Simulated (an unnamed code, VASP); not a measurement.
# GaN: VASP beside the unnamed code

One calculation is typed for both programs; each brings its own data sets. How far apart do they land? The cell is taken from a series of runs on this material, whose earlier steps may have relaxed, scaled, displaced or heated it; both programs get it as it stands.

Main program and level: unnamed code; plane waves, with VASP 6.6.1 beside it; HSE06.

**1. Starting point**

The cell holds 2 atoms: 1 Ga and 1 N. Cell: a = 3.196 Å, b = 3.208 Å, c = 23.200 Å, α = 90.0°, β = 90.0°, γ = 119.9°. Vacuum lies along c.

**2. The unnamed code: single point, HSE06**

The unnamed code runs on its PAW soft_1 files.

With cell and atoms fixed, the geometry can't cause a difference; cores, projectors, grids and the points listed under the comparison can.

Input file input.yaml:

```yaml
crystal:
  lattice:
    - [3.1960995615, 0.0, 0.0]
    - [-1.5980497807, 2.7818124756, 0.0]
    - [0.0, 0.0, 23.2]
  atoms:
    - { symbol: Ga, position: [0.3336816269, 0.6673632537, 0.5] }
    - { symbol: "N", position: [0.6663183731, 0.3326367463, 0.5] }
  periodic: [true, true, false]
kpoints:
  mp_grid: { grid: [6, 6, 1] }
  band_path:
    path: [[0.0, 0.0, 0.0], [0.5, 0.0, 0.0], [0.3333333333, 0.3333333333, 0.0]]
    npoints: 1
hamiltonian:
  xc: hse06
  pseudopotentials: { kind: paw, paw: { folder: soft_1 } }
scf:
  occupations: { method: fixed }
  n_extra_bands: 4
output:
  eigenvalues: true
```

The run is started by

```
dft run input.yaml --threads 4 --pin off --max-ram 17510MiB --backend cpu --events-out ev --progress --plain --runs-dir out
```

Numbers of over 12 decimals in the logs are rounded to 6 here.

Output:

```text
scf.n_extra_bands = 4 over 9 filled bands (N_el = 18.0): the run solves 13 bands
Engine: dft, aarch64-unknown-linux-gnu
Pseudopotentials: kind: paw
Pseudopotential: Ga, paw, valence charge 13, recommended cutoff 420 eV (normal), soft_1/Ga.paw
Pseudopotential: N, paw, valence charge 5, recommended cutoff 420 eV (normal), soft_1/N.paw
Functional definition: HSE06
  parameter a = 0.25
  parameter omega = 0.11/bohr
  exchange = pbe_x - a*pbe_x_sr(omega) + a*exact_x_sr(omega)
  correlation = pbe_c
davidson cushion auto → on  (no smearing: the cushion is to keep the highest requested band from converging to the state above it; pin scf.eigensolver.cushion to override)
Crystal: 2 atoms, lattice volume = 206.270 Å³
Basis set: ecut = 420 eV, 4061 PW (Γ)
Bands: 13, of which v1, the nominal top of the filled ones, is band 9 counted from 1 (8 counted from 0)
Symmetry: 4 space group operations
Space group: Amm2 (ITA 38), of the structure as read, at distance tolerance 5.9e-5 Å
k-points: 13 of 36 (time reversal used)
Non-local potential: Ga, projectors of the file, l = 0: 2, l = 1: 2, l = 2: 3, l = 3: 1
Non-local potential: N, projectors of the file, l = 0: 2, l = 1: 2, l = 2: 1
PAW form: soft (Blöchl's): semilocal exchange-correlation on the pseudo side does not see the compensation charge
PAW frozen core: Ga, regenerated for the run's functional, and the local potential with it (the file was generated under x = pbe(κ = 0.804, μ = 0.219515), c = pbe(β = 0.066725))
PAW frozen core: N, regenerated for the run's functional, and the local potential with it (the file was generated under x = pbe(κ = 0.804, μ = 0.219515), c = pbe(β = 0.066725))
PAW one-centre angular grid: Ga, 590 points (default); XC on 64 Gauss nodes
PAW one-centre angular grid: N, 110 points (default); XC on 64 Gauss nodes
Initial density: superposition of atomic densities (neutral atoms: chi_scale 0, normalization atom)
Initial wavefunctions: pseudopotential atomic-orbital guess
Functional: x = pbe(κ = 0.804, μ = 0.219515), c = pbe(β = 0.066725), warm-up for x = pbe(κ = 0.804, μ = 0.219515) + 0.25 (exact − pbe) at short range (hse, ω = 0.207870 Å⁻¹), c = pbe(β = 0.066725); HSE06 as pw.x's `hse` composes it (authors' and Libxc's form: `xc: wpbeh`)
iter 1 solved again at ethr=5.66e-2 eV; its pass at ethr=1.00e-1 eV (dr2=1.02e1 eV) is discarded
SCF iter   1: F=—  HF=-4170.031526 eV  |F-HF|=—  |Δ(HF+E_count)|=         —  Δρ=6.20e-2  dr2=1.02e1  ethr=5.66e-2  ⟨swp⟩=2.4  Hψ=986  notcnv=0
preconditioner: auto → none  [insulator: Δε(μ)=4.360 eV  Ē_g=17.089 eV  n_scr=12 (ndim 8)  ℏωp=11.0 eV  f_vac=0.785]
SCF iter   2: F=—  HF=-4168.207433 eV  |F-HF|=—  |Δ(HF+E_count)|=    1.82e0  Δρ=4.69e-2  dr2=3.93e0  ethr=5.66e-2  ⟨swp⟩=4.5  Hψ=508  notcnv=0  defer=14
iter 3 solved again at ethr=6.69e-4 eV; its pass at ethr=2.18e-2 eV (dr2=1.20e-1 eV) is discarded
SCF iter   3: F=—  HF=-4167.220877 eV  |F-HF|=—  |Δ(HF+E_count)|=   9.87e-1  Δρ=1.00e-2  dr2=1.18e-1  ethr=6.69e-4  ⟨swp⟩=4.0  Hψ=913  notcnv=0  defer=15
SCF iter   4: F=—  HF=-4167.222631 eV  |F-HF|=—  |Δ(HF+E_count)|=   1.75e-3  Δρ=3.52e-3  dr2=2.30e-2  ethr=6.55e-4  ⟨swp⟩=4.8  Hψ=502  notcnv=0  defer=12
SCF iter   5: F=—  HF=-4167.212469 eV  |F-HF|=—  |Δ(HF+E_count)|=   1.02e-2  Δρ=1.35e-3  dr2=4.40e-3  ethr=1.28e-4  ⟨swp⟩=3.5  Hψ=515  notcnv=0  defer=4
SCF iter   6: F=—  HF=-4167.211288 eV  |F-HF|=—  |Δ(HF+E_count)|=   1.18e-3  Δρ=6.76e-4  dr2=9.84e-4  ethr=2.45e-5  ⟨swp⟩=3.4  Hψ=430  notcnv=0  defer=8
SCF iter   7: F=-4167.210974 eV  HF=-4167.210976 eV  |F-HF|=2.38e-6  |Δ(HF+E_count)|=   3.12e-4  Δρ=5.26e-5  dr2=4.76e-6  ethr=5.47e-6  ⟨swp⟩=4.0  Hψ=470  notcnv=0  defer=2
SCF 1 stopped early in 7 iterations: F = -4167.210974 eV  dr2 = 4.76e-6
  greatest PAW one-centre occupation: 0.996 electrons in one spin orbital (limit 2), on the Ga atom at site 0 (counted from 0), in its partial waves of l = 2
Initial density: handed on by an earlier stage of this run
Initial wavefunctions: those handed on with the density
Functional: x = pbe(κ = 0.804, μ = 0.219515) + 0.25 (exact − pbe) at short range (hse, ω = 0.207870 Å⁻¹), c = pbe(β = 0.066725); HSE06 as pw.x's `hse` composes it (authors' and Libxc's form: `xc: wpbeh`)
Exchange kernel: α = 0.2500, screened, ω = 0.2079 Å⁻¹, Wigner–Seitz truncation, v(0) = 1044.5620 eV·Å³, q-mesh 6×6×1, nearest image of the exchange supercell L = 19.18 Å, pair-density grid 15×15×108, without the augmentation charges, whose exchange is taken in its separable form by FFT convolution over the k-point mesh (sized by the pseudopotential files, 20×20×160 at the most), smooth part of the exact exchange by density-matrix convolution
Frozen-core exchange: fock
SCF iter   1: F=—  HF=-4167.605956 eV  |F-HF|=—  |Δ(HF+E_count)|=         —  Δρ=6.52e-3  dr2=4.28e-2  ethr=2.64e-7  ⟨swp⟩=14.8  Hψ=1446  notcnv=0
preconditioner: auto → none  [insulator: Δε(μ)=3.464 eV  Ē_g=18.858 eV  n_scr=12 (ndim 8)  ℏωp=11.0 eV  f_vac=0.814]
SCF iter   2: F=—  HF=-4167.592181 eV  |F-HF|=—  |Δ(HF+E_count)|=   1.38e-2  Δρ=2.76e-3  dr2=1.86e-2  ethr=2.64e-7  ⟨swp⟩=7.2  Hψ=1005  notcnv=0  defer=26
SCF iter   3: F=—  HF=-4167.587995 eV  |F-HF|=—  |Δ(HF+E_count)|=   4.19e-3  Δρ=8.90e-4  dr2=2.24e-3  ethr=2.64e-7  ⟨swp⟩=5.5  Hψ=798  notcnv=0  defer=46
SCF iter   4: F=—  HF=-4167.596343 eV  |F-HF|=—  |Δ(HF+E_count)|=   8.35e-3  Δρ=6.47e-4  dr2=4.48e-4  ethr=2.64e-7  ⟨swp⟩=7.3  Hψ=918  notcnv=0  defer=15
SCF iter   5: F=—  HF=-4167.596173 eV  |F-HF|=—  |Δ(HF+E_count)|=   1.70e-4  Δρ=7.34e-5  dr2=3.47e-5  ethr=2.64e-7  ⟨swp⟩=4.5  Hψ=652  notcnv=0
SCF iter   6: F=—  HF=-4167.596350 eV  |F-HF|=—  |Δ(HF+E_count)|=   1.78e-4  Δρ=1.13e-4  dr2=2.51e-5  ethr=2.84e-8  ⟨swp⟩=6.5  Hψ=759  notcnv=0
SCF iter   7: F=-4167.596343 eV  HF=-4167.596343 eV  |F-HF|=7.28e-8  |Δ(HF+E_count)|=   7.46e-6  Δρ=6.75e-6  dr2=1.40e-6  ethr=2.84e-8  ⟨swp⟩=4.2  Hψ=587  notcnv=0
SCF 2 stopped early in 7 iterations: F = -4167.596343 eV  dr2 = 1.40e-6
hybrid outer 1: dexx = +9.552e-3 eV, tail = 3.80e-5 eV
Exchange kernel: α = 0.2500, screened, ω = 0.2079 Å⁻¹, Wigner–Seitz truncation, v(0) = 1044.5620 eV·Å³, q-mesh 6×6×1, nearest image of the exchange supercell L = 19.18 Å, pair-density grid 15×15×108, without the augmentation charges, whose exchange is taken in its separable form by FFT convolution over the k-point mesh (sized by the pseudopotential files, 20×20×160 at the most), smooth part of the exact exchange by density-matrix convolution
Frozen-core exchange: fock
SCF iter   1: F=—  HF=-4167.596081 eV  |F-HF|=—  |Δ(HF+E_count)|=         —  Δρ=1.20e-5  dr2=1.99e-7  ethr=1.06e-6  ⟨swp⟩=2.9  Hψ=420  notcnv=0
preconditioner: auto → none  [insulator: Δε(μ)=3.449 eV  Ē_g=18.548 eV  n_scr=12 (ndim 8)  ℏωp=11.0 eV  f_vac=0.816]
SCF iter   2: F=—  HF=-4167.596082 eV  |F-HF|=—  |Δ(HF+E_count)|=   1.14e-6  Δρ=1.11e-5  dr2=1.81e-7  ethr=7.41e-10  ⟨swp⟩=7.4  Hψ=848  notcnv=0  defer=2
iter 3 solved again at ethr=4.22e-11 eV; its pass at ethr=7.41e-10 eV (dr2=7.60e-9 eV) is discarded
SCF iter   3: F=-4167.596082 eV  HF=-4167.596082 eV  |F-HF|=6.84e-9  |Δ(HF+E_count)|=   3.65e-8  Δρ=3.23e-6  dr2=1.40e-8  ethr=4.22e-11  ⟨swp⟩=3.2  Hψ=962  notcnv=0
SCF 3 converged in 3 iterations: F = -4167.596082 eV  dr2 = 1.40e-8
  greatest PAW one-centre occupation: 0.995 electrons in one spin orbital (limit 2), on the Ga atom at site 0 (counted from 0), in its partial waves of l = 2
hybrid outer 2: dexx = +4.394e-7 eV, tail = 5.14e-8 eV, Δε = 4.37e-3 eV (about 1.98e-4 eV left of the loop's levels)
NSCF: frozen V_eff on 3 k-points
hybrid SCF converged: 2 outer / 10 inner (+7 warm-up), last move |dexx| = 4.39e-7 eV, tail = 5.14e-8 eV
Stability not checked: this state was not tested for a lower state beside it, because the functional holds exact exchange (a hybrid, or Hartree-Fock), whose exchange loop this test does not read (fock_operator; see scf.lower_state_search)
Free energy (F): -4167.596082 eV
Frozen-core exchange: fock
Harris-Foulkes:  -4167.596082 eV  (|F-HF|=6.84e-9)
Internal energy: -4167.596082 eV  (E = F + TS)
E sigma→0 (E₀):  -4167.596082 eV
Fermi energy:    -5.998468 eV
--- Per-component energies (eV) ---
  E_band       = -306.413631
  E_kinetic    = 237.858037
  E_local      = -18876.717911  (includes V_loc(G=0)·N_el)
  E_nonlocal   = -56.049600
  E_hartree    = 9499.354008
  E_xc         = -97.613328
  E_vxc        = -103.301544  (∫ρ·V_xc dr)
  E_exx        = -61.652370  (= α·E_x^exact, valence–valence)
  E_paw        = -2087.115347  (= ΣΔE_a)
  E_vpaw       = -383.606518  (= ΣTr[D̂ρ^β])
  E_aug_tail   = 0.000659  (compensation charges beyond the density's cutoff)
  E_ewald      = 7274.249665
  E_core_change = 0.090104  (= ΣΔE_core)
  E_smearing   = -0.000000  (= −TS)
  E_closure    = 0.000000  (closes the sum)
  Σ components = -4167.596082   (vs F -4167.596082, Δ=-2.73e-12)
--- Band table (eV; the first three rows and the last of 13) ---
  k-point 0: bands = [... 5 lower, -20.2273, -8.7497, -6.2574, -6.2098, -2.5492, -0.3327, 0.0416, 0.7299]
  k-point 1: bands = [... 5 lower, -20.0206, -8.2880, -8.1941, -6.7483, -1.3677, 0.0778, 0.7064, 1.1752]
  k-point 2: bands = [... 5 lower, -19.3697, -11.0331, -7.6851, -7.1436, 0.1661, 0.5088, 2.1363, 2.3757]
  k-point 12: bands = [... 5 lower, -18.7920, -11.8505, -9.1385, -6.3999, 0.3626, 1.6839, 3.4232, 3.7447]
  the weakly bound empty levels are not read free of the cell's end (exact_exchange)
```

Elapsed: 38 s, on 4 threads of Arm Neoverse V1, shared host; peak memory 2.9 GiB.

**3. VASP: single point, HSE06**

The same cell, functional and mesh now go to VASP, with its own data sets.

Lines of VASP's logs that name or quote its potential files are left out.

The run reads the wave functions of an earlier VASP run, which isn't shown here.

Input file INCAR:

```
SYSTEM = GaN
PREC = Accurate
ENCUT = 520
EDIFF = 1E-06
NELM = 100
ISMEAR = 0
SIGMA = 0.01
LREAL = .FALSE.
ALGO = Normal
LHFCALC = .TRUE.
AEXX = 0.25
GGA = PE
HFSCREEN = 0.208
LASPH = .TRUE.
NBANDS = 15
PRECFOCK = Fast
LORBIT = 11
LWAVE = .FALSE.
LCHARG = .FALSE.
KPAR = 4
NCORE = 2
ISIF = 2
LDIPOL = .TRUE.
IDIPOL = 3
DIPOL = 0.5 0.5 0.5
LVHAR = .TRUE.
```

Input file POSCAR:

```
GaN
1.0
    3.1960995615      0.0000000000      0.0000000000
   -1.5980497807      2.7818124756      0.0000000000
    0.0000000000      0.0000000000     23.2000000000
Ga N
1 1
Direct
    0.3336816269      0.6673632537      0.5000000000
    0.6663183731      0.3326367463      0.5000000000
```

Input file KPOINTS:

```
Automatic mesh
0
Gamma
6 6 1
0 0 0
```

PAW data sets: Ga_d and N (PBE family, release 64).

The run is started by

```
mpirun -np 8 vasp_std
```

Output:

```text
[banner, memory and clock lines left out]
running    8 mpi-ranks, on    1 nodes
 distrk:  each k-point on    2 cores,    4 groups
 distr:  one band on    2 cores,    1 groups

 POSCAR found type information on POSCAR GaN
 POSCAR found :  2 types and       2 ions
 LDA part: xc-table for (Slater+PW92), standard interpolation
 found WAVECAR, reading the header
 POSCAR, INCAR and KPOINTS ok, starting setup
 FFT: planning ... GRIDC
 FFT: planning ... GRID_SOFT
 FFT: planning ... GRID
 reading WAVECAR
 the WAVECAR file was read successfully
 initial charge from wavefunction
 entering main loop
       N       E                     dE             d eps       ncg     rms          rms(c)
DAV:   1    -0.139616399645E+02   -0.13962E+02   -0.72375E-01   609   0.243E+01    0.626E-01
DAV:   2    -0.139580706663E+02    0.35693E-02   -0.71062E-02   570   0.533E+00    0.443E-01
DAV:   3    -0.139548098722E+02    0.32608E-02   -0.93285E-03   516   0.210E+00    0.254E-01
DAV:   4    -0.139543887122E+02    0.42116E-03   -0.23866E-03   655   0.620E-01    0.118E-01
DAV:   5    -0.139542271480E+02    0.16156E-03   -0.17929E-04   547   0.141E-01    0.660E-02
DAV:   6    -0.139541613366E+02    0.65811E-04   -0.41089E-05   516   0.584E-02    0.381E-02
DAV:   7    -0.139541363625E+02    0.24974E-04   -0.11672E-05   502   0.314E-02    0.233E-02
DAV:   8    -0.139541277588E+02    0.86037E-05   -0.47474E-06   509   0.186E-02    0.150E-02
DAV:   9    -0.139541262625E+02    0.14963E-05   -0.19578E-06   373   0.109E-02    0.991E-03
DAV:  10    -0.139541279348E+02   -0.16723E-05   -0.10553E-06   408   0.779E-03    0.686E-03
DAV:  11    -0.139541312168E+02   -0.32820E-05   -0.53132E-07   377   0.527E-03    0.487E-03
DAV:  12    -0.139541353076E+02   -0.40908E-05   -0.41564E-07   394   0.446E-03    0.372E-03
DAV:  13    -0.139541396004E+02   -0.42928E-05   -0.26431E-07   356   0.317E-03    0.296E-03
DAV:  14    -0.139541438473E+02   -0.42469E-05   -0.20479E-07   398   0.270E-03    0.247E-03
[...]
DAV:  33    -0.139541918956E+02   -0.13419E-05   -0.44844E-09   342   0.263E-04    0.714E-04
DAV:  34    -0.139541931714E+02   -0.12759E-05   -0.37837E-09   363   0.241E-04    0.689E-04
DAV:  35    -0.139541943842E+02   -0.12128E-05   -0.32966E-09   342   0.225E-04    0.665E-04
DAV:  36    -0.139541955453E+02   -0.11611E-05   -0.28065E-09   363   0.207E-04    0.643E-04
DAV:  37    -0.139541966537E+02   -0.11084E-05   -0.24611E-09   349   0.191E-04    0.622E-04
DAV:  38    -0.139541977180E+02   -0.10642E-05   -0.21028E-09   370   0.181E-04    0.602E-04
DAV:  39    -0.139541987400E+02   -0.10220E-05   -0.18544E-09   356   0.168E-04    0.583E-04
DAV:  40    -0.139541997257E+02   -0.98571E-06   -0.16005E-09   370   0.158E-04
   1 F= -.13954200E+02 E0= -.13954200E+02  d E =-.230419E-14
```

Parts of OUTCAR (step 3):

```text
ion  position               nearest neighbor table
   1  0.334  0.667  0.500-   2 1.85   2 1.85   2 1.85
   2  0.666  0.333  0.500-   1 1.85   1 1.85   1 1.85

  LATTYP: Found a base centered orthorhombic cell.
 ALAT       =     3.1960995615
 B/A-ratio  =     1.7407545804
 C/A-ratio  =     7.2588477153

 Subroutine GETGRP returns: Found  4 space group operations
 (whereof  4 operations were pure point group operations)

The static configuration has the point symmetry C_2v.

 Found     13 irreducible k-points:

   k-points           NKPTS =     13   k-points in BZ     NKDIM =     36   number of bands    NBANDS=     15

   dimension x,y,z NGX =    24 NGY =   24 NGZ =  180
   dimension x,y,z NGXF=    48 NGYF=   48 NGZF=  360

   ENCUT  =  520.0 eV  38.22 Ry    6.18 a.u.   5.94  5.97 43.14*2*pi/ulx,y,z

   NELECT =      18.0000    total number of electrons

 k-points in reciprocal lattice and weights: Automatic mesh
   0.00000000  0.00000000  0.00000000       0.028
   0.16666667  0.00000000  0.00000000       0.111
   0.33333333  0.00000000  0.00000000       0.111
   0.50000000  0.00000000  0.00000000       0.056
   0.00000000  0.16666667  0.00000000       0.056
   0.16666667  0.16666667  0.00000000       0.111
   0.33333333  0.16666667  0.00000000       0.111
   0.50000000  0.16666667  0.00000000       0.111
  -0.33333333  0.16666667  0.00000000       0.056
   0.00000000  0.33333333  0.00000000       0.056
   0.16666667  0.33333333  0.00000000       0.111
   0.33333333  0.33333333  0.00000000       0.056
   0.00000000  0.50000000  0.00000000       0.028

  exchange ACFDT corr.  =         0.00000000  see jH, gK, PRB 81, 115126

 dipolmoment           0.000000      0.000000      0.000000 electrons x Angstroem

 average (electrostatic) potential at core
       1 -65.7420       2 -65.9728

 E-fermi :  -4.8499

 k-point     1 :       0.0000    0.0000    0.0000
  band No.  band energies     occupation
    ...
      5     -20.0988      2.00000
      6     -19.0929      2.00000
      7      -7.6569      2.00000
      8      -5.1722      2.00000
      9      -5.1244      2.00000
     10      -1.4456      0.00000
     11       0.7395      0.00000
     12       0.8318      0.00000
     13       1.3445      0.00000
     14       1.5414      0.00000
    ...

 k-point     2 :       0.1667    0.0000    0.0000
  band No.  band energies     occupation
    ...
      5     -20.1035      2.00000
      6     -18.8844      2.00000
      7      -7.1917      2.00000
      8      -7.0691      2.00000
      9      -5.7044      2.00000
     10      -0.2683      0.00000
     11       1.1661      0.00000
     12       1.3990      0.00000
     13       2.0034      0.00000
     14       2.0200      0.00000
    ...

 k-point     3 :       0.3333    0.0000    0.0000
  band No.  band energies     occupation
    ...
      5     -20.0805      2.00000
      6     -18.2264      2.00000
      7      -9.9147      2.00000
      8      -6.6508      2.00000
      9      -6.0397      2.00000
     10       1.2380      0.00000
     11       1.6234      0.00000
     12       2.9953      0.00000
     13       3.3315      0.00000
     14       3.3901      0.00000
    ...

  Total       -0.7958047     -1.0238541     -0.0110761     -0.0000000      0.0000000      0.0000000
  in kB       -6.1813161     -7.9526623     -0.0860320     -0.0000000      0.0000000      0.0000000
  external PRESSURE =      -4.7400035 kB  Pullay stress =       0.0000000 kB

  energy-cutoff  :      520.00
  volume of cell :      206.27
      direct lattice vectors                 reciprocal lattice vectors
     3.196099562  0.000000000  0.000000000     0.312881367  0.179738931  0.000000000
    -1.598049781  2.781812476  0.000000000     0.000000000  0.359477862  0.000000000
     0.000000000  0.000000000 23.200000000     0.000000000  0.000000000  0.043103448

 POSITION                                       TOTAL-FORCE (eV/Angst)
 -----------------------------------------------------------------------------------
      0.00000      1.85648     11.60000        -0.000000     -0.004818      0.000000
      1.59805      0.92533     11.60000         0.000000      0.004818      0.000000
 -----------------------------------------------------------------------------------
    total drift:                                0.000020      0.000366      0.000000

  FREE ENERGIE OF THE ION-ELECTRON SYSTEM (eV)
  ---------------------------------------------------
  free  energy   TOTEN  =       -13.9541997257 eV

  energy  without entropy=      -13.9541997257  energy(sigma->0) =      -13.95419973

 vacuum level on the upper side and lower side of the slab         1.125         1.125

 total charge
# of ion       s       p       d       tot
------------------------------------------
    1        0.805   0.900  10.183  11.887
    2        1.216   2.535   0.000   3.751
--------------------------------------------------
tot          2.021   3.435  10.183  15.638

[... 3 further parts left out ...]
```

The k-mesh is coarse for exact exchange; levels may shift by about 0.1 eV on a finer one.

**4. Comparison**

Known differences besides the potentials themselves: exact exchange at q = 0 is treated differently, which shows on coarse meshes; VASP keeps PBE cores, the unnamed code makes them for the functional; fixed occupations in the unnamed code, narrow Gaussian smearing in VASP; the unnamed code cuts the interaction across the vacuum, VASP repeats the sheet with a dipole correction (LDIPOL); the cutoff is 420 eV in the unnamed code and 520 eV in VASP; VASP takes a coarser grid for exact exchange (PRECFOCK = Fast). Total energies have different zeros and are not compared.

Both answers:

| quantity | unnamed code | VASP | difference |
| --- | --- | --- | --- |
| gap on the k mesh (eV) | 3.449 | 3.455 | -0.006 |

A gap on the mesh is an upper bound, since the band edges may lie between its points. Where the cell holds vacuum, a pressure given here is an average over it and none of the material.

**5. Outcome**

```yaml
difference_in_gap_on_the_k_mesh_single_point_hse06: -0.0058 eV
```

What this shows: The difference in gap on the k mesh is -0.0058 eV (single point, HSE06), within the 0.08 eV picked in this series as the mark of a large difference. How closely two codes agree says nothing of how well the functional describes the real material.

[Lines on the potential files, build, host, timing and source positions are cut from VASP's logs without a mark.]

[Logs are printed without paths, hosts, clocks, repeated set-up lines and the standing remarks that a program may print on its own settings, such as how far it seeks lower states.]

[Hosts, paths, dates, database ids (printed as entryN), source tags and the programs' standing remarks are cut or masked in the printed files.]

[VASP runs that did not converge can be left out without a line of their own.]
